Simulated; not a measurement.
**Ru, fcc: geometry optimisation**

Level of theory: DFT, LDA (PW92), plane waves (420 eV) with PAW, scalar-relativistic. (PAW data from PBE, frozen cores regenerated.)

k-point mesh 14×14×14, Fermi-Dirac smearing 0.1 eV, no spin polarisation. Cell and atoms relax.

Starting structure:

```yaml
crystal:
  lattice:
    - [0.0, 1.8924348942, 1.8924348942]
    - [1.8924348942, 0.0, 1.8924348942]
    - [1.8924348942, 1.8924348942, 0.0]
  atoms:
    - { symbol: Ru, position: [0.0, 0.0, 0.0] }
hamiltonian:
  xc: lda
  pseudopotentials:
    kind: paw
    paw:
      Ru: "pseudopotentials/Ru.paw"
basis:
  ecutwfc: 420
  fft_grid_basis: typed
kpoints:
  mp_grid: { grid: [14, 14, 14], shift: [0, 0, 0] }
magnetization:
  spin_polarized: false
scf:
  occupations: { method: fermi_dirac, width: 0.1 }
relax:
  max_steps: 60
  f_tol: 0.01
  cell: {}
```

**Question.** The pressure at the start is -9.9 GPa. By how much does the volume change?

**Answer.** From 13.55 to 13.16 Å³ per atom, -2.9 %. The final cell has a = 3.747 Å.

**Question.** How much energy does the relaxation gain?

**Answer.** 12.7 meV per atom.

Time and hardware: the run behind this took 2.2 s (wall time) on 2 threads of Arm Neoverse V2. The host was shared, so the time is rough. The program was a development build.
